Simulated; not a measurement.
ScBi, LaBi, LuBi: one prototype (rocksalt), with Sc, La, Lu on the same site. Each was relaxed with r2SCAN in a PAW code, and the gaps are read on those cells (d direct, i indirect). No spin polarisation and no zero-point or thermal motion.

```tsv
compound	a (Å)	gap, PBE (eV)	gap, r2SCAN (eV)
ScBi	6.014	none (overlap 1.10)	none (overlap 1.10)
LaBi	6.660	none (overlap 0.39)	none (overlap 0.17)
LuBi	6.204	none (overlap 1.28)	none (overlap 0.97)
```

From ScBi to LaBi, a changes by +0.646 Å. From LaBi to LuBi, a changes by -0.456 Å.

Spin-orbit coupling is left out, which matters wherever the heavy atoms make up the band edges.

Where bands overlap the cell is a metal at that level, and these k meshes limit energies, forces and stress.

Cost: 12 timed runs behind this took 0.58 to 17 s of wall time each (median 4 s), on 2 to 4 threads of Arm Neoverse N1 or Intel Xeon 6975P-C (Granite Rapids), where recorded. Some shared hosts; development build.
